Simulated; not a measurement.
Computed with DFT PBE, scalar-relativistic, plane waves, PAW. Settings: cutoff 420 eV, Γ-centred meshes spaced at most about 0.3 Å⁻¹, and about 0.25 Å⁻¹ or finer for metals (2π included), Gaussian smearing. Spin is collinear in cells that carry moments; the others ran without spin or lost their moments.

All energies are static (0 K, no zero-point motion).

Two relaxed structures of GaO5:

A. (parallel moments up to 0.2 μB) Space group P-43m (No. 215), cubic, a = 4.103 Å. Ga is surrounded by 4 O at 1.88 Å; O on a site of symmetry -43m is surrounded by 4 O at 1.68 Å; O on a site of symmetry 3m is surrounded by 1 O at 1.68 Å and 1 Ga at 1.88 Å.

B. (no moments) Space group P6/mmm (No. 191), hexagonal, a = 3.610 Å, c = 6.648 Å. Ga is surrounded by 6 O at 2.08 Å; O on a site of symmetry -6m2 has 3 O at 2.08 Å and 3 Ga at 2.08 Å; around O on a site of symmetry mmm lie 4 O at 1.81 Å.

**Question.** Which form is favoured at zero pressure, and by what margin per atom?

**Answer.** They are level within the accuracy (2 meV/atom apart, with A the lower in these runs). A has space group P-43m (No. 215), 11.5 Å³/atom and no gap on its mesh; B has space group P6/mmm (No. 191), 12.5 Å³/atom and no gap. Counting O atoms around Ga (those within 1.25 times the shortest such distance or 1.15 times the sum of covalent radii, 1.27 where that leaves under three), A has Ga 4 and B has Ga 6. Their magnetic states differ too, which can make part of the margin. Even the lower one lies +0.81 eV/atom against the reference forms of the elements (uncorrected), so neither is stable at this level. Both come from invented guesses. The lowest form computed isn't among them: it has space group I4/m (No. 87), 12.2 Å³/atom and lies 66 meV/atom below the best shown.

For metals, differences of a few meV/atom aren't resolved. No dispersion correction is applied, so the spacing and binding between layers, chains or molecules are poorly described (P6/mmm), and this can change margins and order among such cells. In P6/mmm an odd number of electrons in the primitive cell allows no gap without spin; a larger cell or a magnetic state could open one. A magnetic state wasn't ruled out in cells without spin, among them P6/mmm. The magnetic state reached may not be the lowest. Cells relaxed within their symmetry can be saddle points. Some types were kept out of the candidates beforehand, so the set may lack a known form.
